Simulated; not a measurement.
MoSe2:

```xyz
3
Lattice="3.7493 0.0000 0.0000 -1.8746 3.2470 0.0000 0.0000 0.0000 6.0484" Properties=species:S:1:pos:R:3 pbc="T T T"
Mo    0.0000    0.0000    0.0000
Se    0.0000    2.1646    1.5242
Se    1.8746    1.0823    4.5242
```

Measurements of this composition are mostly on another form, of space group No. 194.

A run of the program on this cell left the log below. Logs are shortened: lines on timing, memory, paths and dates and some standing lists are left out, and cuts for length are marked.

```text
Warning: RAYON_NUM_THREADS=2 ignored (pool sized by the plan → 2); use --threads N
Mo: projections on atomic orbitals take those of the free atom [Ar 3d10] 4s2 4p6 4d5 5s1, of charge +0.00 (hamiltonian.pseudopotentials.projection_atoms); the dataset's partial waves leave at most 6.0e-6 of an orbital's norm unspanned inside its sphere
Se: projections on atomic orbitals take those of the free atom [Ar] 3d10 4s2 4p4, of charge +0.00 (hamiltonian.pseudopotentials.projection_atoms); the dataset's partial waves leave at most 2.3e-6 of an orbital's norm unspanned inside its sphere
Engine: dft, aarch64-unknown-linux-gnu
Pseudopotentials: kind: paw
Pseudopotential: Mo, paw, valence charge 14, recommended cutoff 420 eV (normal), Mo.paw
Pseudopotential: Se, paw, valence charge 16, recommended cutoff 420 eV (normal), Se.paw
Functional definition: PBE
  parameter kappa = 0.804
  parameter beta = 0.06672455060314922
  exchange = pbe_x(kappa = kappa, mu = beta*pi^2/3)
  correlation = pbe_c(beta = beta)
Crystal: 3 atoms, lattice volume = 73.631 Å³
Basis set: ecut = 420 eV, 1437 PW (Γ), exchange–correlation on 54×54×90 points (8 copies of the dense FFT grid, shifted against one another)
Bands: 29, of which v1, the nominal top of the filled ones, is band 23 counted from 1 (22 counted from 0)
Symmetry: 12 space group operations
Space group: P-3m1 (ITA 164), of the structure as read, at distance tolerance 4.2e-5 Å
Magnetic group: BNS 164.85 (UNI 1315), of the structure as read, at distance tolerance 4.2e-5 Å
k-points: 17 of 108
Non-local potential: Mo, projectors of the file, l = 0: 3, l = 1: 2, l = 2: 2, l = 3: 1
Non-local potential: Se, projectors of the file, l = 0: 2, l = 1: 2, l = 2: 3, l = 3: 1
PAW form: soft (Blöchl's): semilocal exchange-correlation on the pseudo side does not see the compensation charge
PAW one-centre angular grid: Mo, 590 points (default); XC on 64 Gauss nodes
PAW one-centre angular grid: Se, 590 points (default); XC on 64 Gauss nodes
Initial density: superposition of atomic densities (chi_scale 0.1, normalization cell)
Starting moments: Σ|m| = 1 μB on 1 of 3 sites
Initial wavefunctions: pseudopotential atomic-orbital guess
[... 26 lines left out ...]
Per-site moments (μB) at R_I (Å): [(2.3647319066259533, 1.09205981144676), (-0.3084454749659049, 1.0920598114467601), (-0.308445474965905, 1.09205981144676)]
Free energy (F): -15890.807206 eV
Harris-Foulkes:  -15890.807206 eV  (|F-HF|=3.37e-9)
Internal energy: -15890.805573 eV  (E = F + TS)
E sigma→0 (E₀):  -15890.806389 eV
Entropy (-TS):   -0.001633 eV (-0.544 meV/atom)
Fermi energy:    8.696220 eV
--- Per-component energies (eV) ---
  E_band       = -946.245162
  E_kinetic    = 675.613796
  E_local      = -6308.562222  (includes V_loc(G=0)·N_el)
  E_nonlocal   = -1045.256605
  E_hartree    = 2934.269811
  E_xc         = -390.116806
  E_vxc        = -422.815500  (∫ρ·V_xc dr)
  E_hubbard    = 3.228442  (on-site DFT+U / exact-exchange correction)
  E_vhub       = -5.699646  (the Hubbard potential's part of the band-sum identity)
  E_paw        = -7025.358305  (= ΣΔE_a)
  E_vpaw       = 291.933190  (= ΣTr[D̂ρ^β])
  E_aug_tail   = -0.001148  (compensation charges beyond the density's cutoff)
  E_ewald      = -4734.622536
  E_smearing   = -0.001633  (= −TS)
  E_closure    = 0.000000  (closes the sum)
  Σ components = -15890.807206   (vs F -15890.807206, Δ=0.00e0)
--- Forces (eV/Å), atoms counted from 1 ---
  atom   1  Mo     0.00000000     0.00000000     0.00000000
  atom   2  Se    -0.00000000    -0.00000000     0.12568139
  atom   3  Se     0.00000000     0.00000000    -0.12568139
  max |Σ_I F_I| component: 2.37e-30 eV/Å
--- Stress (GPa, compression-positive) ---
        1.291293       0.000000       0.000000
        0.000000       1.291293       0.000000
        0.000000       0.000000      -0.231746
  P = ⅓ Tr σ = 0.7836 GPa (7.836 kbar)
--- Band table (eV; the first three rows and the last of 34) ---
  k-point 0 ↑: bands = ["-52.4621", "-38.1617", "-38.1617", "-38.1615", "-38.1615", "-38.1552", "-38.1552", "-38.1544", "-38.1544", "-38.1513", "-38.1507", "-26.6553", "-26.6109", "-26.6109", "-4.2737", "-2.9102", "3.0969", "4.8369", "4.8369", "6.5182", "6.5182", "7.3109", "9.2590", "9.2590", "9.4142", "12.0809", "12.0809", "13.7785", "14.0985"]
  k-point 1 ↑: bands = ["-52.4626", "-38.1618", "-38.1618", "-38.1614", "-38.1614", "-38.1551", "-38.1551", "-38.1545", "-38.1545", "-38.1512", "-38.1508", "-26.6554", "-26.6109", "-26.6109", "-4.0732", "-3.2277", "3.5964", "4.8531", "4.8531", "6.5120", "6.5120", "7.1679", "8.5026", "9.1096", "9.1096", "12.3640", "12.3640", "14.4051", "15.2230"]
  k-point 2 ↑: bands = ["-52.4607", "-38.1616", "-38.1616", "-38.1614", "-38.1613", "-38.1553", "-38.1552", "-38.1545", "-38.1544", "-38.1511", "-38.1507", "-26.6522", "-26.6280", "-26.6149", "-4.0303", "-2.9194", "3.4670", "4.5219", "5.1614", "6.2120", "6.2139", "7.0357", "8.6009", "9.1206", "9.1747", "11.6320", "12.0488", "15.1169", "15.5653"]
  k-point 16 ↓: bands = ["-50.6923", "-38.2179", "-38.2176", "-38.2176", "-38.2172", "-38.2079", "-38.2079", "-38.2078", "-38.2074", "-38.2013", "-38.2013", "-24.6861", "-24.6861", "-24.6841", "-3.1963", "-3.1963", "5.4821", "5.4991", "5.4991", "6.5794", "7.1132", "7.1132", "12.8373", "12.9228", "12.9228", "13.4909", "13.4909", "16.4070", "17.0915"]
Occupation matrices written to <dir>
```

Q: Write the input and the command behind it.

A: Single point with PBE+U, collinear spin, ferromagnetic start. The files as run (others can give the same):

input.yaml
```yaml
crystal:
  lattice:
    - [3.74927199, 0.0, 0.0]
    - [-1.874636, 3.24696479, 0.0]
    - [0.0, 0.0, 6.04835388]
  atoms:
    - { symbol: Mo, position: [0.0, 0.0, 0.0], spin: 1.0 }
    - { symbol: Se, position: [0.3333333333, 0.6666666667, 0.252] }
    - { symbol: Se, position: [0.6666666667, 0.3333333333, 0.748] }
hamiltonian:
  xc: pbe
  pseudopotentials: { kind: paw }
  hubbard: { sites: [{ species: Mo, l: d, u_eff: 5.0 }] }
magnetization:
  spin_polarized: true
kpoints:
  mp_grid: { grid: [6, 6, 3] }
scf:
  occupations: { method: gaussian, width: 0.05 }
output:
  forces: true
  stress: true
  eigenvalues: true
  write_density: true
  write_potential: true
  elf: true
  volumetric_format: npy
```

Potentials or basis: built-in PAW.
Command:
```console
$ dft run input.yaml --threads 2 --pin off --max-ram 5632MiB --backend cpu --events-out ev --progress --plain --runs-dir out
```

Caveat: the magnetic or orbital state may not be the lowest; this functional lacks dispersion, which binds the layers, so the pressure and a relaxed spacing across them are unreliable.
